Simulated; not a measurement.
## Is this AlGa2As3 stable against decomposition?

Computed with DFT PBE, scalar-relativistic, plane waves, PAW. All cells share a 420 eV cutoff and Γ-centred k meshes spaced at most about 0.3 Å⁻¹ (2π included). No spin polarisation.

The zero of energy is the elements' standard structures at the same level; no fitted shifts are applied.

These are static total energies at zero pressure. The reference form of As is held partly by dispersion forces, which this level lacks.

The competitors are the elements and 4 reference phases of this chemical system (from databases or known types: Al3Ga, AlAs, AlGaAs2, GaAs), relaxed at the same level; other known phases may be missing.

The candidate was reached from: Al and Ga ordered on zinc blende sites.

```yaml
crystal:
  lattice:
    - [-2.02969, 2.02969, 8.60749]
    - [2.02969, -2.02969, 8.60749]
    - [2.02969, 2.02969, -8.60749]
  atoms:
    - { symbol: Al, position: [0.00000, 0.00000, 0.00000] }
    - { symbol: Ga, position: [0.66656, 0.66656, 0.00000] }
    - { symbol: Ga, position: [0.33344, 0.33344, 0.00000] }
    - { symbol: As, position: [0.25000, 0.75000, 0.50000] }
    - { symbol: As, position: [0.91725, 0.41725, 0.50000] }
    - { symbol: As, position: [0.58275, 0.08275, 0.50000] }
```

Question: Is it stable, and against what?

Answer: Too close to call. Its formation energy is -0.395 eV/atom. The lowest competing mixture at this composition is this:

| phase | space group | source | share of atoms | ΔE_f (eV/atom) |
| --- | --- | --- | --- | --- |
| AlAs | F-43m (No. 216) | COD | 0.3333 | -0.487 |
| GaAs | F-43m (No. 216) | COD | 0.6667 | -0.352 |

The mixture lies at -0.397 eV/atom, and the candidate lies level with it within the noise. The candidate matches no cell in the subsets of the Crystallography Open Database and the Materials Project at hand.
